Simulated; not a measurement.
## LaSb, relaxed from a wurtzite start to space group P6_3/mmc (read at 0.02 Å)

Computed with an electronic-structure code (plane waves, PAW, 420 eV cutoff): PBE, scalar-relativistic, no spin polarisation, Γ-centred 8×8×4 mesh, 0.05 eV Gaussian smearing; PAW files: the program's generated set soft_2.

```cif
data_structure
_symmetry_space_group_name_H-M 'P6_3/mmc'
_symmetry_Int_Tables_number 194
_cell_length_a 5.5619
_cell_length_b 5.5619
_cell_length_c 6.4861
_cell_angle_alpha 90.000
_cell_angle_beta 90.000
_cell_angle_gamma 120.000
_cell_volume 173.77
loop_
_atom_site_label
_atom_site_type_symbol
_atom_site_symmetry_multiplicity
_atom_site_Wyckoff_symbol
_atom_site_fract_x
_atom_site_fract_y
_atom_site_fract_z
_atom_site_occupancy
La1 La 2 c 0.66667 0.33333 0.75000 1
Sb1 Sb 2 d 0.66667 0.33333 0.25000 1
```

This is a trial structure; measured cells of the compound in the Crystallography Open Database are in space group Fm-3m (rock salt).

The cell above was scaled in volume, and shape and atoms were relaxed at each volume within its symmetry. Energies are counted from the cell above.

Cell and atoms are those of this level's equilibrium.

```tsv
V (Å³/atom)	ΔE (meV/atom)	P (GPa)	gap on the mesh (eV)
41.05	17.6	2.5	metal
41.70	9.0	1.7	metal
42.57	2.2	0.8	metal
43.44	0.0	0.0	0.03
44.31	2.0	-0.7	0.07
45.18	7.8	-1.4	0.11
46.48	22.9	-2.3	0.16
47.79	44.5	-3.0	0.21
```

What do the points give for the equilibrium volume, the bulk modulus and its pressure derivative (third-order Birch–Murnaghan)?

V0 = 43.45 Å³/atom, B0 = 39 GPa, B0′ = 4.2.

B0·V0 = 38.8 GPa × 43.45 Å³ = 10.52 eV/atom sets the scale: near the minimum ΔE ≈ ½ B0 V0 x², with x = V/V0 − 1, and a pressure of 0.4 GPa squeezes the volume by about 1 %. At the ends of the curve: x = −5.5 % predicts 15.9 meV/atom and the run gives 17.6; x = +10.0 % predicts 52.5 meV/atom and the run gives 44.5. Compression costs more and expansion less than the parabola says, since the crystal stiffens as it shrinks; B0′ measures that.

Scalar-relativistic only: spin–orbit splittings of the heavy atoms' levels are missing.

Wall time of the runs with 4 atoms in the input, where recorded: PBE fixed-volume relaxation (7 runs), 12 to 21 s each; PBE single point, 40 s. They ran on 2 threads of Arm Neoverse V2. Launch command: `dft run input.yaml --threads 2 --pin off --max-ram 2662MiB --backend cpu --events-out ev --progress --plain --runs-dir out`. Each time covers all that its run computed. The hosts were shared with other jobs. The program was a development build.
